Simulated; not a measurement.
Level of theory: DFT PBE, scalar-relativistic, plane waves, PAW. All cells share a 420 eV cutoff and Γ-centred k meshes spaced at most about 0.3 Å⁻¹ (about 0.25 or finer for metals, 2π included). Collinear spin in cells that started with moments and kept them past the coarse steps, no spin elsewhere.

All energies are static (0 K, no zero-point motion). All come from trial cells, and lower structures may exist.

Question: Which of these relaxed structures of Sn3Ru is the lowest in energy?
A.

```cif
data_structure
_symmetry_space_group_name_H-M 'Fm-3m'
_symmetry_Int_Tables_number 225
_cell_length_a 7.0284
_cell_length_b 7.0284
_cell_length_c 7.0284
_cell_angle_alpha 90.000
_cell_angle_beta 90.000
_cell_angle_gamma 90.000
_cell_volume 347.19
loop_
_atom_site_label
_atom_site_type_symbol
_atom_site_symmetry_multiplicity
_atom_site_Wyckoff_symbol
_atom_site_fract_x
_atom_site_fract_y
_atom_site_fract_z
_atom_site_occupancy
Sn1 Sn 8 c 0.25000 0.75000 0.75000 1
Sn2 Sn 4 b 0.50000 0.00000 0.00000 1
Ru1 Ru 4 a 0.00000 0.00000 0.00000 1
```

B.

```cif
data_structure
_symmetry_space_group_name_H-M 'P4/mmm'
_symmetry_Int_Tables_number 123
_cell_length_a 4.8687
_cell_length_b 4.8687
_cell_length_c 3.7084
_cell_angle_alpha 90.000
_cell_angle_beta 90.000
_cell_angle_gamma 90.000
_cell_volume 87.90
loop_
_atom_site_label
_atom_site_type_symbol
_atom_site_symmetry_multiplicity
_atom_site_Wyckoff_symbol
_atom_site_fract_x
_atom_site_fract_y
_atom_site_fract_z
_atom_site_occupancy
Sn1 Sn 2 f 0.00000 0.50000 0.00000 1
Sn2 Sn 1 b 0.00000 0.00000 0.50000 1
Ru1 Ru 1 d 0.50000 0.50000 0.50000 1
```

C.

```cif
data_structure
_symmetry_space_group_name_H-M 'Pm-3m'
_symmetry_Int_Tables_number 221
_cell_length_a 5.1602
_cell_length_b 5.1602
_cell_length_c 5.1602
_cell_angle_alpha 90.000
_cell_angle_beta 90.000
_cell_angle_gamma 90.000
_cell_volume 137.40
loop_
_atom_site_label
_atom_site_type_symbol
_atom_site_symmetry_multiplicity
_atom_site_Wyckoff_symbol
_atom_site_fract_x
_atom_site_fract_y
_atom_site_fract_z
_atom_site_occupancy
Sn1 Sn 3 c 0.00000 0.50000 0.50000 1
Ru1 Ru 1 b 0.50000 0.50000 0.50000 1
```

Answer: C. It has the ReO3 type, space group Pm-3m (No. 221); the next, A, with the BiF3 (D0_3) type, space group Fm-3m (No. 225), lies 48 meV/atom higher. Largest moments: C 0.7 μB, A no spin, B 0.0 μB. Counting all near atoms (those within 1.25 times the shortest distance at each site; a plus sign parts nearer from farther groups), the lowest has Sn 2, Ru 6 and the next has Sn 8+6, Ru 8+6. Even the lowest lies +0.32 eV/atom against the elements.

The magnetic state reached may not be the lowest. Cells relaxed within their symmetry can be saddle points. Some structure types and database cells were kept out of the candidates from the start, so a known form may be missing.

Time and hardware: 3 of the runs behind this (PBE cell relaxation; inputs of 4 atoms) needed 48 s to 8.9 min of wall time each, on one thread of Arm Neoverse V2. Launch command: `dft run input.yaml --threads 1 --pin off --max-ram 2560MiB --backend cpu --events-out ev --progress --plain --runs-dir out`. The hosts were shared, and the program was a development build.
